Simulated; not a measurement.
# NaScSe2: the cost of one run

Method: DFT PBE, scalar-relativistic, plane waves, PAW.

3 further runs of the same task are left out: 3 that didn't finish.

## Step 1: The structure to begin with

Symmetry: R-3m, No. 166, trigonal system. Conventional cell: a = 3.941 Å, b = 3.941 Å, c = 20.885 Å, α = 90.00°, β = 90.00°, γ = 120.00°. Around Na (site symmetry -3m) lie 6 Se at 3.01 Å. Sc (site symmetry -3m) has 6 Se at 2.73 Å as nearest neighbours. Around Se (site symmetry 3m) lie 3 Sc at 2.73 Å and 3 Na at 3.01 Å.

Coordinates:

```xyz
4
Lattice="1.9703 1.1376 6.9617 -1.9703 1.1376 6.9617 0.0000 -2.2752 6.9617" Properties=species:S:1:pos:R:3 pbc="T T T"
Na    0.0000    0.0000   10.4426
Sc    0.0000    0.0000    0.0000
Se    0.0000    0.0000    5.4446
Se    0.0000    0.0000   15.4405
```

An earlier run at PBE left this cell at 23.406 Å³/atom and 0.00 GPa (10×10×10 mesh).

The changes: atom 3 (Se) moved 0.2 Å along x; atom 4 (Se) moved 0.05 Å along z; strain e1 = +0.03, atoms carried along; strain e5 = +0.03, atoms carried along; all atoms moved at random (σ = 0.15 Å), cell strained at random (1 %); all atoms moved at random (σ = 0.03 Å), cell strained at random (1 %).

## Step 2: Atom 3 (Se) moved 0.2 Å along x

Contents of input.yaml:

```yaml
crystal:
  lattice:
    - [1.9703425531, 1.1375778034, 6.9617117481]
    - [-1.9703425531, 1.1375778034, 6.9617117481]
    - [0.0, -2.2751556069, 6.9617117481]
  atoms:
    - { symbol: Na, position: [0.5, 0.5, 0.5] }
    - { symbol: Sc, position: [0.0, 0.0, 0.0] }
    - { symbol: Se, position: [0.3114453249, 0.2099401325, 0.2606927287] }
    - { symbol: Se, position: [0.7393072713, 0.7393072713, 0.7393072713] }
basis:
  ecutwfc: 420
  ecutrho_ratio: 4
kpoints:
  mp_grid: { grid: [10, 10, 10] }
hamiltonian:
  xc: pbe
scf:
  occupations: { method: gaussian, width: 0.05 }
output:
  forces: true
  stress: true
  eigenvalues: true
  write_density: true
  write_potential: true
  elf: true
  volumetric_format: npy
```

Command:

```sh
> dft run input.yaml --threads 2 --pin off --max-ram 2662MiB --backend cpu --events-out ev --progress --plain --runs-dir out
```

What time and memory should one allow on 2 threads of Arm Neoverse V2, shared host?

About 88 s, with a peak of 1.2 GiB.
